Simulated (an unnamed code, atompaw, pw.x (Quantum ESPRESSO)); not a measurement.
From atom to crystal: PAW (atompaw) potential for lead (Pb)

- Element: Pb
- Generator: atompaw 4.2.0.5
- Type: PAW
- Functional: PBE
- Relativity: scalar-relativistic
- Frozen core: [Xe] 4f14 5d10
- Valence charge: 4
- Reference configuration: 6s1.75 6p2.25
- Partial waves: 6s (bound): rc 2.20 bohr; 6s channel at 2.4 Ry: rc 2.70 bohr; 6p (bound): rc 2.70 bohr; 6p channel at 4.6 Ry: rc 2.70 bohr
- Local potential: bessel scheme, radius 2.10 bohr
- Core correction: smooth core density matched at 2.45 bohr
- Augmentation charge: sinc compensation charge, radius 2.40 bohr; PAW radius 2.70 bohr; waves and projectors: custom rrkj gramschmidtortho

Crystal test: sc Pb in pw.x 7.5, no spin, 10³ k-points, Fermi–Dirac smearing 0.01 Ry, cutoffs 40/400 Ry. The reference is all-electron LAPW (unnamed code) with the same functional, mesh and smearing; V0 and B0 come from Birch–Murnaghan fits to the pressures at five volumes. Errors are pseudo minus all-electron; Δ is the rms difference of the E(V) curves that follow from these fits, minima aligned, over ±6 % about the mean V0. Mesh and smearing are coarse, so the numbers serve the comparison and aren't converged zero-temperature values; the lattice is a test structure that the element need not adopt.

All-electron: a0 = 3.254 Å (V0 = 34.44 Å³/atom), B0 = 34.9 GPa.

Question: How far does the potential miss the all-electron equation of state?

Answer: mean pressure error (GPa): -10.54. The pressure does not cross zero within the volumes sampled, so no fit is given. This is a poor potential for the solid. The pseudo pressure rises with volume over the whole range, a mechanical instability.

```
V (Å³/atom)  P all-electron (GPa)  P pseudo (GPa)
     32.825                  1.89          -10.67
     33.689                  0.81          -10.62
     34.553                 -0.11          -10.55
     35.417                 -0.91          -10.46
     36.281                 -1.60          -10.35
```

Question: At the middle volume, how do free energy and pressure move when the wave cutoff is lowered (ecutrho held at 400 Ry)?

Answer:

| cutoff (Ry) | shift of F (meV/atom) | shift of P (GPa) |
| --- | --- | --- |
| 18 | +1.8 | -0.01 |
| 24 | +1.1 | -0.01 |
| 32 | +0.1 | +0.00 |

Input at the middle volume:

```
&control
  calculation='scf', prefix='x', pseudo_dir='./', outdir='./tmp', tstress=.true., disk_io='none'
/
&system
  ibrav=0, nat=1, ntyp=1, ecutwfc=40, ecutrho=400, nbnd=9,
  occupations='smearing', smearing='fd', degauss=0.01
/
&electrons
  conv_thr=1e-09, mixing_beta=0.4, electron_maxstep=70
/
ATOMIC_SPECIES
Pb 1.0 Pb.UPF
CELL_PARAMETERS angstrom
  3.25708121 0.00000000 0.00000000
  0.00000000 3.25708121 0.00000000
  0.00000000 0.00000000 3.25708121
ATOMIC_POSITIONS crystal
Pb 0.0000 0.0000 0.0000
K_POINTS automatic
10 10 10 0 0 0
```

```bash
pw.x < Pb.scf.in > Pb.scf.out
```

Lines of the output:

```
Message from routine setup:
     using ibrav=0 with symmetry is DISCOURAGED, use correct ibrav instead
     lattice parameter (alat)  =       6.1550  a.u.
     unit-cell volume          =     233.1752 (a.u.)^3
     number of electrons       =         4.00
     number of Kohn-Sham states=            9
     kinetic-energy cutoff     =      40.0000  Ry
     charge density cutoff     =     400.0000  Ry
     scf convergence threshold =      1.0E-09
     Exchange-correlation= SLA PW PBX PBC
     number of k points=    56  Fermi-Dirac smearing, width (Ry)=  0.0100
     negative rho (up, down):  1.496E-03 0.000E+00
     iteration #  1     ecut=    40.00 Ry     beta= 0.40
     negative rho (up, down):  1.453E-03 0.000E+00
     total energy              =    -777.08072079 Ry
     estimated scf accuracy    <       0.00070038 Ry
     iteration #  2     ecut=    40.00 Ry     beta= 0.40
     negative rho (up, down):  1.358E-03 0.000E+00
     total energy              =    -777.08081093 Ry
     estimated scf accuracy    <       0.00026306 Ry
     iteration #  3     ecut=    40.00 Ry     beta= 0.40
     negative rho (up, down):  1.334E-03 0.000E+00
     total energy              =    -777.08081821 Ry
     estimated scf accuracy    <       0.00000055 Ry
     iteration #  4     ecut=    40.00 Ry     beta= 0.40
     negative rho (up, down):  1.337E-03 0.000E+00
     total energy              =    -777.08081853 Ry
     estimated scf accuracy    <          8.0E-09 Ry
     iteration #  5     ecut=    40.00 Ry     beta= 0.40
     negative rho (up, down):  1.341E-03 0.000E+00
     total energy              =    -777.08081853 Ry
     estimated scf accuracy    <          1.2E-09 Ry
     iteration #  6     ecut=    40.00 Ry     beta= 0.40
     negative rho (up, down):  1.341E-03 0.000E+00
     the Fermi energy is     3.8066 ev
!    total energy              =    -777.08081853 Ry
     estimated scf accuracy    <          1.8E-11 Ry
     smearing contrib. (-TS)   =      -0.00314810 Ry
     convergence has been achieved in   6 iterations
     negative rho (up, down):  1.341E-03 0.000E+00
          total   stress  (Ry/bohr**3)                   (kbar)     P=     -105.50
     Message from routine punch:
     Nothing written, as per user request (disk_io='none')
```

The run at the middle volume (56 k-points, 6 iterations) took about 4.4 s on one core of a shared host (Intel(R) Xeon(R) Platinum 8559C, 192 threads, 1488 GiB, load 79).
